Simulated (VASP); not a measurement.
Crystal: Ti2Ga3.

```xyz
5
Lattice="4.2211 0.0000 0.0000 -2.1105 3.6555 0.0000 0.0000 0.0000 5.1488" Properties=species:S:1:pos:R:3 pbc="T T T"
Ti    0.0000    2.4370    0.7724
Ti    2.1105    1.2185    4.3763
Ga    0.0000    0.0000    0.0000
Ga    0.0000    2.4370    3.3203
Ga    2.1105    1.2185    1.8284
```

The cell was built by a generator and needn't be a form met in nature.

| Quantity | Value |
| --- | --- |
| Program | VASP 6.6.1 |
| Task | relaxation of cell and atoms |
| Functional | PBE |
| Potentials or basis | VASP PAW PBE potentials, release 64 (Ti_sv, Ga_d) |
| Cutoff | 520 eV |
| k mesh | 5 × 5 × 4 |
| Occupations | gaussian, width 0.15 eV |
| Spin | no spin polarisation |

At the start: pressure 14.9 GPa; volume 15.89 Å³/atom.

Question: Where does the relaxation end?

Answer: Over 10 steps the energy falls by 102.4 meV/atom and the volume is 18.11 Å³/atom (+13.9 %); space group P-3m1 (No. 164, to 0.05 Å).

The path:
| step | energy change (eV) | largest force (eV/Å) | pressure (GPa) | volume (Å³) |
| --- | --- | --- | --- | --- |
| 1 | 0.0000 | 0.5242 | 14.93 | 79.45 |
| 2 | -0.2617 | 0.4631 | -6.79 | 97.71 |
| 3 | -0.4853 | 0.2815 | 0.24 | 89.77 |
| 4 | -0.4860 | 0.2881 | 0.33 | 89.99 |
| 5 | -0.4440 | 0.4359 | -3.48 | 93.80 |
| 6 | -0.4859 | 0.2980 | -0.09 | 90.25 |
| 7 | -0.4942 | 0.2074 | -0.07 | 90.42 |
| 8 | -0.5062 | 0.2040 | -0.11 | 90.89 |
| 9 | -0.5064 | 0.1912 | -0.27 | 90.97 |
| 10 | -0.5119 | 0.0652 | 0.38 | 90.53 |

Final structure:
```
Ti Ga
1.0
     4.38655    0.00000    0.00000
    -2.19327    3.79886    0.00000
     0.00000    0.00000    5.43254
Ti Ga
2 3
Cartesian
  0.0000 2.5326 0.7701
  2.1933 1.2663 4.6625
  0.0000 0.0000 0.0000
  0.0000 2.5326 3.4363
  2.1933 1.2663 1.9962
```

The PBE cell relaxation behind this (5 atoms in its input) took 2.2 min of wall time on 2 MPI ranks of Intel Xeon Platinum 8488C (Sapphire Rapids). Command: `mpirun -np 2 vasp_std > vasp.out`. The host was shared with other jobs.
